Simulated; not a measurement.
An ordered 4-atom cell of CuYS₂ on the rocksalt lattice (R-3m) at its r2SCAN geometry, run at 4 levels of theory. Note: simulated data, non-magnetic, for a generated structure that need not be the stable one.

The PBE+SOC input:
```yaml
crystal:
  lattice:
    - [1.9482467317, 1.124820775, 5.7851235008]
    - [-1.9482467317, 1.124820775, 5.7851235008]
    - [0.0, -2.24964155, 5.7851235008]
  atoms:
    - { symbol: Cu, position: [1.0, 0.0, 0.0] }
    - { symbol: "Y", position: [0.5, 0.5, 0.5] }
    - { symbol: S, position: [0.2556586005, 0.2556586005, 0.2556586005] }
    - { symbol: S, position: [0.7443413995, 0.7443413995, 0.7443413995] }
kpoints:
  mp_grid: { grid: [8, 8, 8] }
  band_path:
    path:
      - [0.0, 0.0, 0.0]
      - [0.5, 0.5, 0.5]
      - [0.8081304558, 0.1918695442, 0.5]
      - [0.5, -0.1918695442, 0.1918695442]
      - [0.5, 0.0, 0.0]
      - [0.3459347721, -0.3459347721, 0.0]
      - [0.6540652279, 0.0, 0.3459347721]
      - [0.5, 0.0, 0.5]
      - [0.0, 0.5, 0.5]
    npoints: 1
hamiltonian:
  xc: pbe
scf:
  occupations: { method: fermi_dirac, width: 0.02 }
  n_extra_bands: 10
magnetization:
  noncollinear: true
  spin_orbit: true
output:
  forces: true
  stress: true
  eigenvalues: true
  write_density: true
  write_potential: true
  elf: true
  volumetric_format: npy
```

Main results, then, where recorded, the levels near the gap in eV from the Fermi energy (columns number the bands from 0), one row a point of the path (Γ, T, H₂, H₀, L, S₀, S₂, F, F):
```
Crystal: 4 atoms, lattice volume = 76.066 Å³
Symmetry: 12 space group operations + 12 with time reversal
Magnetic group: BNS 166.98 (UNI 1328)
```
```
Basis set: ecut = 420 eV, 1507 PW (Γ), FFT grids on a1−a2, a2, −a2+a3
k-points: 65 of 512
SCF converged after 11 iterations
Free energy (F): -12283.986727 eV
Fermi energy:    10.689019 eV
--- Forces (eV/Å), atoms counted from 1 ---
  atom   1  Cu      0.00000      0.00000      0.00000
  atom   2  Y       0.00000      0.00000      0.00000
  atom   3  S       0.00000      0.00000      0.04350
  atom   4  S       0.00000      0.00000    -0.04350
--- Stress (GPa, compression-positive) ---
        0.774159       0.000000       0.000000
        0.000000       0.774159       0.000000
        0.000000       0.000000       0.205457
  P = ⅓ Tr σ = 0.5846 GPa (5.846 kbar)
```
```tsv
band_32	band_33	band_34	band_35	band_36	band_37	band_38	band_39	band_40	band_41	band_42	band_43	band_44	band_45	band_46	band_47
-2.114	-2.114	-1.940	-1.940	-1.556	-1.556	-1.552	-1.552	-1.485	-1.485	1.639	1.639	1.676	1.676	1.691	1.691
-2.179	-2.179	-2.117	-2.117	-1.927	-1.927	-0.617	-0.617	-0.583	-0.583	1.216	1.216	1.509	1.509	1.518	1.518
-2.085	-2.085	-1.944	-1.944	-1.783	-1.783	-1.122	-1.122	-0.853	-0.853	1.914	1.914	1.935	1.935	2.775	2.775
-2.085	-2.085	-1.944	-1.944	-1.783	-1.783	-1.122	-1.122	-0.853	-0.853	1.914	1.914	1.935	1.935	2.775	2.775
-2.136	-2.136	-1.983	-1.983	-1.840	-1.840	-0.956	-0.956	-0.804	-0.804	0.929	0.929	2.972	2.972	3.333	3.333
-2.080	-2.080	-1.935	-1.935	-1.775	-1.775	-1.157	-1.157	-0.880	-0.880	1.816	1.816	2.260	2.260	2.635	2.635
-2.080	-2.080	-1.935	-1.935	-1.775	-1.775	-1.157	-1.157	-0.880	-0.880	1.816	1.816	2.260	2.260	2.635	2.635
-2.480	-2.480	-2.005	-2.005	-1.867	-1.867	-1.280	-1.280	-0.967	-0.967	0.603	0.603	1.869	1.869	3.273	3.273
-2.480	-2.480	-2.005	-2.005	-1.867	-1.867	-1.280	-1.280	-0.967	-0.967	0.603	0.603	1.869	1.869	3.273	3.273
```

With PBE+SOC the valence top lies at T and the conduction bottom at F, 1.19 eV higher; the smallest vertical gap, at F, is 1.57 eV.

r2SCAN. Against the first input these blocks differ (the band path and keys that only write files left aside):
```yaml
hamiltonian:
  xc: r2scan
scf:
  occupations: { method: fixed }
  n_extra_bands: 5
```
(magnetization left out)

```
Basis set: ecut = 500 eV, 1941 PW (Γ), FFT grids on a1−a3, a2−a3, a3
k-points: 65 of 512
SCF converged after 9 iterations
Free energy (F): -12308.363889 eV
Fermi energy:    9.990890 eV
--- Forces (eV/Å), atoms counted from 1 ---
  atom   1  Cu      0.00000      0.00000      0.00000
  atom   2  Y       0.00000      0.00000      0.00000
  atom   3  S       0.00000      0.00000    -0.00237
  atom   4  S       0.00000      0.00000      0.00237
--- Stress (GPa, compression-positive) ---
        0.000833       0.000000       0.000000
        0.000000       0.000833       0.000000
        0.000000       0.000000      -0.013040
  P = ⅓ Tr σ = -0.0038 GPa (-0.038 kbar)
```
```tsv
band_16	band_17	band_18	band_19	band_20	band_21	band_22	band_23
-1.497	-1.307	-1.082	-0.891	-0.891	2.575	2.575	2.847
-1.448	-1.448	-1.296	0.000	0.000	2.151	2.406	2.406
-1.385	-1.199	-1.188	-0.495	-0.240	2.829	2.880	3.733
-1.385	-1.199	-1.188	-0.495	-0.240	2.829	2.880	3.733
-1.428	-1.266	-1.223	-0.322	-0.211	1.809	3.994	4.265
-1.379	-1.187	-1.182	-0.529	-0.267	2.750	3.211	3.571
-1.379	-1.187	-1.182	-0.529	-0.267	2.750	3.211	3.571
-1.772	-1.278	-1.230	-0.657	-0.337	1.439	2.937	4.333
-1.772	-1.278	-1.230	-0.657	-0.337	1.439	2.937	4.333
```

r2SCAN gives an indirect gap of 1.44 eV, from T to F; the least direct gap is 1.78 eV at F. The mean stress is close to zero (0.00 GPa).

HSE06+SOC. Against the first input these blocks differ (the band path and keys that only write files left aside):
```yaml
kpoints:
  mp_grid: { grid: [4, 4, 4] }
hamiltonian:
  xc: hse06
scf:
  occupations: { method: fixed }
  n_extra_bands: 10
output:
  eigenvalues: true
```

```
Basis set: ecut = 420 eV, 1507 PW (Γ), FFT grids on a1−a3, a2−a3, a3
k-points: 13 of 64
Exchange kernel: α = 0.2500, screened, ω = 0.2079 Å⁻¹, Wigner–Seitz truncation, v(0) = 1033.5719 eV·Å³, q-mesh 4×4×4
hybrid outer 1: dexx = +2.832e-2 eV, tail = 1.08e-4 eV
hybrid outer 2: dexx = +1.038e-6 eV, tail = 1.81e-7 eV, Δε = 8.08e-3 eV
hybrid SCF converged: 2 outer / 12 inner (+9 warm-up)
Free energy (F): -12284.938354 eV
Fermi energy:    9.210621 eV
```
```tsv
band_32	band_33	band_34	band_35	band_36	band_37	band_38	band_39	band_40	band_41	band_42	band_43	band_44	band_45	band_46	band_47
-1.343	-1.343	-1.252	-1.252	-1.191	-1.191	-1.110	-1.110	-0.655	-0.655	3.580	3.580	3.593	3.593	3.728	3.728
-2.051	-2.051	-2.010	-2.010	-1.664	-1.664	-0.019	-0.019	0.000	0.000	3.084	3.084	3.419	3.419	3.430	3.430
-1.939	-1.939	-1.749	-1.749	-1.579	-1.579	-0.760	-0.760	-0.381	-0.381	3.808	3.808	3.923	3.923	4.859	4.859
-1.939	-1.939	-1.749	-1.749	-1.579	-1.579	-0.760	-0.760	-0.381	-0.381	3.808	3.808	3.923	3.923	4.859	4.859
-2.006	-2.006	-1.848	-1.848	-1.655	-1.655	-0.566	-0.566	-0.313	-0.313	2.748	2.748	5.127	5.127	5.364	5.364
-1.937	-1.937	-1.736	-1.736	-1.572	-1.572	-0.807	-0.807	-0.423	-0.423	3.751	3.751	4.313	4.313	4.598	4.598
-1.937	-1.937	-1.736	-1.736	-1.572	-1.572	-0.807	-0.807	-0.423	-0.423	3.751	3.751	4.313	4.313	4.598	4.598
-2.001	-2.001	-1.879	-1.879	-1.705	-1.705	-0.897	-0.897	-0.542	-0.542	2.268	2.268	4.014	4.014	5.105	5.105
-2.001	-2.001	-1.879	-1.879	-1.705	-1.705	-0.897	-0.897	-0.542	-0.542	2.268	2.268	4.014	4.014	5.105	5.105
```

HSE06+SOC gives an indirect gap of 2.27 eV, from T to F; the least direct gap is 2.81 eV at F.

Q: Another run on the same cell gave
```
Basis set: ecut = 420 eV, 1507 PW (Γ), FFT grids on a1−a3, a2−a3, a3
k-points: 32 of 216
hybrid outer 1: dexx = +4.447e-2 eV, tail = 1.39e-4 eV
hybrid outer 2: dexx = +3.130e-6 eV, tail = 9.96e-8 eV, Δε = 4.23e-3 eV, ΔF = 3.56e-3 eV/Å
hybrid outer 3: dexx = +2.010e-9 eV, tail = 1.55e-9 eV, Δε = 1.84e-4 eV, ΔF = 9.17e-5 eV/Å
hybrid SCF converged: 3 outer / 14 inner (+5 warm-up)
Free energy (F): -12286.391360 eV
Fermi energy:    8.844843 eV
--- Forces (eV/Å), atoms counted from 1 ---
  atom   1  Cu      0.00000      0.00000      0.00000
  atom   2  Y       0.00000      0.00000      0.00000
  atom   3  S       0.00000      0.00000    -0.23093
  atom   4  S       0.00000      0.00000      0.23093
--- Stress (GPa, compression-positive) ---
        0.450726       0.000000       0.000000
        0.000000       0.450726       0.000000
        0.000000       0.000000       0.398148
  P = ⅓ Tr σ = 0.4332 GPa (4.332 kbar)
```
```tsv
band_16	band_17	band_18	band_19	band_20	band_21	band_22	band_23
-1.290	-1.290	-1.191	-1.191	-0.658	4.315	4.315	4.413
-2.060	-2.060	-1.741	0.000	0.000	3.794	4.143	4.143
-1.966	-1.734	-1.690	-0.800	-0.404	4.534	4.653	5.595
-1.966	-1.734	-1.690	-0.800	-0.404	4.534	4.653	5.595
-2.007	-1.871	-1.760	-0.594	-0.328	3.462	5.858	6.100
-1.963	-1.704	-1.695	-0.850	-0.447	4.478	5.046	5.334
-1.963	-1.704	-1.695	-0.850	-0.447	4.478	5.046	5.334
-2.018	-1.884	-1.799	-0.933	-0.577	2.980	4.726	5.812
-2.018	-1.884	-1.799	-0.933	-0.577	2.980	4.726	5.812
```
Which level of theory and mesh gave it?

A: It is PBE0, judged by the exchange loop and the size of the gap (a near hybrid could fit too), on 6×6×6; the blocks that differ from the first input, but for the band path:
```yaml
kpoints:
  mp_grid: { grid: [6, 6, 6] }
hamiltonian:
  xc: pbe0
scf:
  occupations: { method: fixed }
  n_extra_bands: 5
```
(magnetization left out)
The PBE0 gap is indirect, 2.98 eV (T to F), below the direct gap of 3.56 eV at F. The mean stress, +0.4 GPa, is small, and the program warns that its thresholds are loose for a hybrid's stress.

Small level splittings and stresses of the hybrids carry the error of their coarser meshes.

Totals of different functionals, or with and without spin-orbit coupling, can't be compared.

Only the levels marked +SOC include spin-orbit coupling.

The meshes of the hybrids are coarse, so their gaps aren't converged to the digits shown.

Time and hardware: 7 timed runs behind this (inputs of 4 atoms) took 6.1 s to 6.9 min of wall time each (median 39 s), on 2 threads of Arm Neoverse V1. Among them: PBE band structure, 6.1 s; r2SCAN single point, 13 s; PBE relaxation, 29 s; r2SCAN relaxation, 53 s; PBE0 single point, 4.5 min. Launch command: `dft run input.yaml --threads 2 --pin off --max-ram 2211MiB --backend cpu --events-out ev --progress --plain --runs-dir out`. The times give a sense of scale, and aren't a controlled comparison. The hosts were shared with other jobs. The program was a development build.
